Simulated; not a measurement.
Suppose MnNbB3 takes space group P4mm (No. 99), with Mn on 1b; Nb on 1b; B on 1a and 2c.

Method: DFT PBE, scalar-relativistic, plane waves, PAW. Cutoff 420 eV, Γ-centred mesh, Gaussian smearing, no spin polarisation.

The zero of energy is the elements' standard structures at the same level; no fitted shifts are applied.

**Question.** Which cell and coordinates does it relax to?

**Answer.**

Space group P4mm (No. 99). a = 2.784 Å, b = 2.784 Å, c = 6.045 Å, α = 90.00°, β = 90.00°, γ = 90.00°
```csv
atom,site,symmetry,x,y,z
Mn,1b,4mm,0.5000,0.5000,0.8144
Nb,1b,4mm,0.5000,0.5000,0.3836
B,1a,4mm,0.0000,0.0000,0.6468
B,2c,2mm.,0.5000,0.0000,0.0674
```

Mn is surrounded by 4 B at 2.07 Å, 4 B at 2.21 Å and 1 Nb at 2.60 Å; Nb is surrounded by 4 B at 2.36 Å, 4 B at 2.53 Å, 1 Mn at 2.60 Å and 4 Nb at 2.78 Å; around B on a site of symmetry 4mm lie 4 Mn at 2.21 Å, 4 Nb at 2.53 Å and 8 B at 2.78–2.90 Å; around B on a site of symmetry 2mm lie 4 B at 1.97 Å, 2 Mn at 2.07 Å, 2 Nb at 2.36 Å and 6 B at 2.78–2.90 Å. Another local minimum with the same sites may exist.

**Question.** Where does its energy lie, and is it a metal?

**Answer.** The formation energy is 0.00 eV/atom and the gap on the 12×12×6 mesh of the 5-atom cell is 0 eV (a metal). The formation energy is too near zero to say whether this cell lies below the elements.

The last run used Gaussian smearing of 0.10 eV. For metals, differences of a few meV/atom aren't resolved. Trial moments died out on the coarse mesh, so the last step has no spin; another magnetic start might hold. A structure relaxed within its symmetry needn't be a true minimum. Another cell of the same search, in Amm2, lies 225 meV/atom lower, so this cell isn't the stable form at this level.

Time and hardware: 3 of the runs behind this (PBE cell relaxation; inputs of 5 atoms) needed 57 s to 4.6 min of wall time each, on one thread of Intel Xeon at 2.7 GHz. Launch command: `dft run input.yaml --threads 1 --pin off --max-ram 2560MiB --backend cpu --events-out ev --progress --plain --runs-dir out`. The hosts were shared, so the times are rough. The program was a development build.
